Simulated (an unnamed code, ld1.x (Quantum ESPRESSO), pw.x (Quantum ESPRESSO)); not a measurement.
Equation-of-state test of one TM potential (H)

- Element: H
- Generator: ld1.x (Quantum ESPRESSO) 7.5
- Type: norm-conserving Troullier–Martins (Kleinman–Bylander form)
- Functional: PBE
- Relativity: scalar-relativistic
- Frozen core: none
- Valence charge: 1
- Reference configuration: 1s1
- Partial waves: 1s (bound): rc 1.45 bohr; 2p channel at 0.2 Ry: rc 1.20 bohr
- Local potential: all-electron potential smoothed inside 0.95 bohr (lloc = -1)
- Core correction: none

Atomic tests: cutoffs needed: 18 Ry and 30 Ry (the cutoffs (Ry, on a coarse ladder) from which the occupation-weighted sum of valence levels, in a spherical-Bessel basis at the reference potential, stays within 10 and 1 mRy of its value at 400 Ry); ghost test: no extra level below or beside the all-electron valence levels (s, p, d, f tested) (spherical-Bessel basis up to 400 Ry, 20 bohr box).

Crystal test: diamond H in pw.x 7.5, no spin, 15³ k-points, Fermi–Dirac smearing 0.01 Ry, cutoffs 40/160 Ry. The reference is all-electron LAPW (unnamed code) with the same functional, mesh and smearing; V0 and B0 come from Birch–Murnaghan fits to the pressures at five volumes. Errors are pseudo minus all-electron; Δ is the rms difference of the E(V) curves that follow from these fits, minima aligned, over ±6 % about the mean V0. Mesh and smearing are coarse, so the numbers serve the comparison and aren't converged zero-temperature values; the lattice is a test structure that the element need not adopt.

All-electron: a0 = 3.013 Å (V0 = 3.42 Å³/atom), B0 = 91.2 GPa.

**Question.** How far does the potential miss the all-electron equation of state?

**Answer.** mean pressure error (GPa): -0.26; a0 (Å): 3.010; a0 error (%): -0.09; B0 error (%): -0.6; Δ (meV/atom): 0.2. The largest radius (1.45 bohr) exceeds half the bond length (1.23 bohr), so the spheres overlap, which is one possible source of error among others.

```csv
V (Å³/atom),P all-electron (GPa),P pseudo (GPa)
3.256,4.83,4.51
3.341,2.18,1.89
3.427,-0.21,-0.46
3.513,-2.36,-2.58
3.598,-4.29,-4.49
```

**Question.** At the middle volume, how do free energy and pressure move when the wave cutoff is lowered (ecutrho kept at four times it)?

**Answer.**

```csv
cutoff (Ry),shift of F (meV/atom),shift of P (GPa)
18,+94.0,-10.16
24,+26.1,-4.68
32,+2.7,-0.94
```

The run at the middle volume (120 k-points, 7 iterations) took about 1.9 s on one core of a shared host (Intel(R) Xeon(R) 6975P-C, 192 threads, 1512 GiB, load 53).
